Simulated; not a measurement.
A plane-wave DFT run (scalar-relativistic PAW potentials unless the input names others): input and command.

```yaml
crystal:
  lattice:
    - [3.7346379404, 0.0, 0.0]
    - [0.0, 3.7346379404, 0.0]
    - [0.0, 0.0, 3.7346379404]
  atoms:
    - { symbol: Zr, position: [0.5, 0.5, 0.5] }
    - { symbol: Co, position: [0.0, 0.0, 0.0], spin: 2.38 }
    - { symbol: H, position: [0.0, 0.5, 0.5] }
    - { symbol: H, position: [0.5, 0.0, 0.5] }
    - { symbol: H, position: [0.5, 0.5, 0.0] }
basis:
  ecutwfc: 500
kpoints:
  mp_grid: { grid: [10, 10, 10] }
hamiltonian:
  xc: r2scan
  pseudopotentials: { kind: nc }
scf:
  occupations: { method: gaussian, width: 0.1 }
  max_iter: 75
output:
  forces: true
  eigenvalues: true
  stress: true
magnetization:
  spin_polarized: true
  spin_orbit: true
```

```bash
dft run input.yaml --threads 1 --pin off --max-ram 2560MiB --backend cpu --events-out ev --progress --plain --runs-dir out
```

Problem. What will the program do with this input?

Solution. The program refuses it, because of spin-orbit coupling on scalar files and without noncollinear: true (magnetization: {"spin_polarized": true} → {"spin_polarized": true, "spin_orbit": true}; hamiltonian.pseudopotentials: not typed → {"kind": "nc"}). With the sound run's settings it is accepted.

Abridged log:
```
Error: 2 input errors — fix all and re-run
  1. inconsistent input (magnetization.spin_orbit, magnetization.noncollinear): true requires noncollinear: true — spin–orbit coupling acts on 2-spinor wavefunctions; set both flags
  2. inconsistent input (magnetization.spin_orbit, hamiltonian.pseudopotentials.kind): true requires a fully-relativistic hamiltonian.pseudopotentials.kind (nc_fr or paw_fr), or kind: all_electron without datasets and paw, which then solves Dirac's equation on LAPW. paw_fr resolves this project's PAW files (source: dft) by j as it reads them
```